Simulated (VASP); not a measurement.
# VN in VASP: relaxation of the atoms with PBE

Aim: the relaxation of the atoms of VN with PBE.

All numbers are computed with VASP 6.6.1; they aren't measurements. Logs are shortened: lines on timing, memory, paths and dates and some standing lists are left out, and cuts for length are marked.

## (1) The structure

The cell holds a slab with vacuum, 8 atoms: a = 2.912 Å, b = 2.912 Å, c = 20.178 Å, α = 90.00°, β = 90.00°, γ = 90.00°.

The cell was built by a generator and needn't be a form met in nature.

## (2) Relaxation of the atoms, PBE

Contents of INCAR:

```
PREC = Accurate
ENCUT = 700
EDIFF = 1E-6
ISMEAR = 1
SIGMA = 0.1
LREAL = F
LASPH = T
NELM = 120
ALGO = Normal
ISIF = 2
LWAVE = F
LCHARG = F
LDIPOL = T
IDIPOL = 3
DIPOL = 0.5 0.5 0.500
GGA = PE
IBRION = 2
NSW = 90
EDIFFG = -0.01
KPAR = 2
```

Contents of KPOINTS:

```
regular mesh
0
Gamma
  13 13 1
```

Contents of POSCAR:

```
VN
1.0
    2.9121486000      0.0000000000      0.0000000000
    0.0000000000      2.9121486000      0.0000000000
    0.0000000000      0.0000000000     20.1776000000
V N
4 4
Direct
    0.0000000000      0.0000000000      0.3469193600
    0.5000000000      0.5000000000      0.4489731200
    0.0000000000      0.0000000000      0.5510268800
    0.5000000000      0.5000000000      0.6530806400
    0.5000000000      0.5000000000      0.3469193600
    0.0000000000      0.0000000000      0.4489731200
    0.5000000000      0.5000000000      0.5510268800
    0.0000000000      0.0000000000      0.6530806400
```

Potentials or basis: VASP PAW PBE potentials, release 64 (V_sv, N).

Command:

```console
cat potpaw_PBE.64/V_sv/POTCAR potpaw_PBE.64/N/POTCAR > POTCAR
mpirun -np 2 vasp_std > vasp.out
```

OUTCAR:

```text
PREC = Accurate
   ENCUT = 700
   EDIFF = 1E-6
   ISMEAR = 1
   LREAL = F
   LASPH = T
   NELM = 120
   ISIF = 2
   GGA = PE
   IBRION = 2
   NSW = 90
   EDIFFG = -0.01

 ion  position               nearest neighbor table
   1  0.000  0.000  0.347-   6 2.06   5 2.06   5 2.06   5 2.06   5 2.06   2 2.91   2 2.91   2 2.91
                             2 2.91
   2  0.500  0.500  0.449-   5 2.06   7 2.06   6 2.06   6 2.06   6 2.06   6 2.06   1 2.91   1 2.91
                             1 2.91   1 2.91   3 2.91   3 2.91   3 2.91   3 2.91
   3  0.000  0.000  0.551-   8 2.06   6 2.06   7 2.06   7 2.06   7 2.06   7 2.06   4 2.91   4 2.91
                             4 2.91   4 2.91   2 2.91   2 2.91   2 2.91   2 2.91
   4  0.500  0.500  0.653-   7 2.06   8 2.06   8 2.06   8 2.06   8 2.06   3 2.91   3 2.91   3 2.91
                             3 2.91
   5  0.500  0.500  0.347-   2 2.06   1 2.06   1 2.06   1 2.06   1 2.06
   6  0.000  0.000  0.449-   1 2.06   3 2.06   2 2.06   2 2.06   2 2.06   2 2.06
   7  0.500  0.500  0.551-   4 2.06   2 2.06   3 2.06   3 2.06   3 2.06   3 2.06
   8  0.000  0.000  0.653-   3 2.06   4 2.06   4 2.06   4 2.06   4 2.06

  LATTYP: Found a simple tetragonal cell.
 ALAT       =     2.9121486000
 C/A-ratio  =     6.9287673026

  Lattice vectors:

 A1 = (   2.9121486000,   0.0000000000,   0.0000000000)
 A2 = (   0.0000000000,   2.9121486000,   0.0000000000)
 A3 = (   0.0000000000,   0.0000000000,  20.1776000000)

Analysis of symmetry for initial positions (statically):
=====================================================================
 Subroutine PRICEL returns:
 Original cell was already a primitive cell.

 Routine SETGRP: Setting up the symmetry group for a
 simple tetragonal supercell.

 Subroutine GETGRP returns: Found 16 space group operations
 (whereof  8 operations were pure point group operations)
 out of a pool of 16 trial point group operations.

The static configuration has the point symmetry C_4v.
 The point group associated with its full space group is D_4h.

Analysis of symmetry for dynamics (positions and initial velocities):
=====================================================================
 Subroutine PRICEL returns:
 Original cell was already a primitive cell.

 Routine SETGRP: Setting up the symmetry group for a
 simple tetragonal supercell.

 Subroutine GETGRP returns: Found 16 space group operations
 (whereof  8 operations were pure point group operations)
 out of a pool of 16 trial point group operations.

[... 167 lines left out ...]

  FORCE on cell =-STRESS in cart. coord.  units (eV):
  Direction    XX          YY          ZZ          XY          YZ          ZX
  --------------------------------------------------------------------------------------
  -------------------------------------------------------------------------------------
  Total       -6.0759633     -6.0759633     -3.4952014      0.0000000      0.0000000      0.0000000
  in kB      -56.8891113    -56.8891113    -32.7254942      0.0000000      0.0000000      0.0000000
  external PRESSURE =     -48.8345723 kB  Pullay stress =       0.0000000 kB
[... 107 lines left out ...]
  FREE ENERGIE OF THE ION-ELECTRON SYSTEM (eV)
  ---------------------------------------------------
  free  energy   TOTEN  =       -76.4270489360 eV

  energy  without entropy=      -76.4244632748  energy(sigma->0) =      -76.42618705

[... ionic steps 4 to 9 ...]

--------------------------------------- Ionic step       10  -------------------------------------------

 number of electron      72.0000010 magnetization

------------------------ aborting loop because EDIFF is reached ----------------------------------------
[... 37 lines left out ...]
--------------------------------------- Ionic step       11  -------------------------------------------

 number of electron      72.0000010 magnetization

 dipolmoment           0.000000      0.000000      0.000000 electrons x Angstroem

------------------------ aborting loop because EDIFF is reached ----------------------------------------

  FORCE on cell =-STRESS in cart. coord.  units (eV):
  Direction    XX          YY          ZZ          XY          YZ          ZX
  --------------------------------------------------------------------------------------
  -------------------------------------------------------------------------------------
  Total       -7.7256878     -7.7256878      0.2396513      0.0000000      0.0000000     -0.0000000
  in kB      -72.3354459    -72.3354459      2.2438502      0.0000000      0.0000000     -0.0000000
  external PRESSURE =     -47.4756805 kB  Pullay stress =       0.0000000 kB
[... 29 lines left out ...]
--------------------------------------- Ionic step       12  -------------------------------------------

 number of electron      72.0000010 magnetization

 dipolmoment           0.000000      0.000000     -0.000000 electrons x Angstroem

 Free energy of the ion-electron system (eV)
  ---------------------------------------------------
  ext. energy  EPLUGINS =         0.00000000
  ---------------------------------------------------
  free energy    TOTEN  =       -76.53149225 eV

  energy without entropy =      -76.53583973  energy(sigma->0) =      -76.53294141

 E-fermi :   2.5447     XC(G=0):  -6.4671

 val. band max:        2.4900421345   @ k =   0.4615   0.0769   0.0000
 cond. band min:       2.5602235332   @ k =   0.2308   0.0000   0.0000
 fundamental gap:      0.0701813987
 Fermi energy:         2.5447329782

 k-point     1 :       0.0000    0.0000    0.0000
  band No.  band energies     occupation
      1     -62.7186      2.00000
      2     -62.7033      2.00000
      3     -62.6244      2.00000
      4     -62.6118      2.00000
      5     -36.6642      2.00000
      6     -36.6024      2.00000
[... 1093 lines left out ...]
     42       3.8453     -0.00000
     43       3.9505     -0.00000

 [... further k-points ...]

------------------------ aborting loop because EDIFF is reached ----------------------------------------

 vacuum level on the upper side and lower side of the slab       (xc-potential included)        -0.336        -0.336

  FORCE on cell =-STRESS in cart. coord.  units (eV):
  Direction    XX          YY          ZZ          XY          YZ          ZX
  --------------------------------------------------------------------------------------
  -------------------------------------------------------------------------------------
  Total       -7.8172744     -7.8172744     -0.0658056      0.0000000      0.0000000      0.0000000
  in kB      -73.1929693    -73.1929693     -0.6161361      0.0000000      0.0000000      0.0000000
  external PRESSURE =     -49.0006916 kB  Pullay stress =       0.0000000 kB
[... 23 lines left out ...]
  FREE ENERGIE OF THE ION-ELECTRON SYSTEM (eV)
  ---------------------------------------------------
  free  energy   TOTEN  =       -76.5314922461 eV

  energy  without entropy=      -76.5358397275  energy(sigma->0) =      -76.53294141

 reached required accuracy - stopping structural energy minimisation

 vacuum level on the upper side and lower side of the slab         6.085         6.085
```

It took 17 min on 2 MPI ranks of AMD EPYC 9R14 (Zen 4), shared host; peak memory 0.53 GiB.

What came out:

| Property | Result |
| --- | --- |
| Free energy | -76.5315 eV |
| Energy gained by relaxing | 82.4 meV/atom |
| Ionic steps | 12 |
| Largest force after relaxing | 0.009 eV/Å |
| Band gap on the k mesh | none (metal or under the smearing width) |

Forces in eV/Å, atoms in the order of the input:
```
V    0.000  0.000 -0.007
V    0.000  0.000 -0.001
V    0.000  0.000  0.001
V    0.000  0.000  0.007
N    0.000  0.000 -0.009
N    0.000  0.000  0.004
N    0.000  0.000 -0.004
N    0.000  0.000  0.009
```

The path:
```tsv
step	energy change (eV)	largest force (eV/Å)	pressure (GPa)
1	0.0000	2.4853	-4.88
2	-0.5544	0.7570	-3.63
3	-0.5549	0.8286	-3.58
4	-0.6273	0.4308	-3.98
5	-0.6511	0.2060	-4.38
6	-0.6512	0.1969	-4.36
7	-0.6557	0.1138	-4.55
8	-0.6557	0.1186	-4.54
9	-0.6577	0.0826	-4.56
10	-0.6578	0.0826	-4.56
11	-0.6589	0.0420	-4.75
12	-0.6593	0.0087	-4.90
```

Final structure:
```
V N
1.0
     2.91215    0.00000    0.00000
     0.00000    2.91215    0.00000
     0.00000    0.00000   20.17760
V N
4 4
Direct
  0.00000 0.00000 0.35333
  0.50000 0.50000 0.44442
  0.00000 0.00000 0.55558
  0.50000 0.50000 0.64667
  0.50000 0.50000 0.34014
  0.00000 0.00000 0.44922
  0.50000 0.50000 0.55078
  0.00000 0.00000 0.65986
```

Levels at points of the mesh, in eV from the Fermi level:
| k point | band 32 | band 33 | band 34 | band 35 | band 36 | band 37 | band 38 | band 39 | band 40 | band 41 |
| --- | --- | --- | --- | --- | --- | --- | --- | --- | --- | --- |
| (0.00, 0.00, 0.00) | -2.37 | -2.29 | -2.29 | -1.84 | -1.44 | -1.03 | -1.03 | -0.32 | -0.23 | -0.14 |

Caveat: the run has no spin polarisation. With open d or f shells a metallic result of PBE can be an artefact of self-interaction; +U or a hybrid may open a gap.
